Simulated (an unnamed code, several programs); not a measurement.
SrCa3Se4, ordered on the rocksalt lattice (Pm-3m) with 8 atoms a cell, relaxed with PBE in the unnamed code (plane waves, PAW): the symmetry is Pm-3m (No. 221, cubic); a = 6.053 Å in the conventional setting, 27.72 Å³ an atom. Ca is surrounded by 6 Se at 3.03 Å; Se is surrounded by 4 Ca at 3.03 Å and 2 Sr at 3.03 Å; Sr is surrounded by 6 Se at 3.03 Å; Se is surrounded by 6 Ca at 3.03 Å. The cell was then scaled with its shape and fractional coordinates held. Computed, not measured; no magnetism was allowed, and whether the structure is a known phase isn't checked.

| V (Å³/atom) | E (meV/atom) |
| --- | --- |
| 26.061 | 15.88 |
| 26.893 | 3.76 |
| 27.724 | 0.00 |
| 29.388 | 12.94 |

Question: Pass a cubic E = c₀ + c₁u + c₂u² + c₃u³, with u = V − 27.517 Å³, through these points.

Answer: c₀ = 0.22, c₁ = -2.166, c₂ = 5.415, c₃ = -0.3332 (meV and Å³).

Question: Where is the minimum, and what bulk modulus follows?

Answer: dE/du = 0 at u = +0.204, so V₀ = 27.72 Å³. B = V₀ d²E/dV² = 27.72 × (2c₂ + 6c₃u) = 27.72 × 10.422 = 289 meV/Å³, and 1 meV/Å³ is 0.16022 GPa: 46 GPa. A third-order Birch-Murnaghan fit to all five points gives 27.72 Å³ and 46 GPa.

Question: Predict the energy and the pressure at the withheld volume, 28.556 Å³.

Answer: With u = +1.039: E ≈ 3.44 meV and P = −dE/dV ≈ -1.28 GPa. The run gives 3.40 meV and, from its stress, -1.28 GPa.

Cost: 5 of the runs behind this (PBE single point; inputs of 8 atoms) needed 4.4 to 5.4 s of wall time each (median 4.8 s), on 2 threads of Arm Neoverse V1. Launch command: `dft run input.yaml --threads 2 --pin off --max-ram 3686MiB --backend cpu --events-out ev --progress --plain --runs-dir out`. The hosts were shared with other jobs. The unnamed code was a development build.
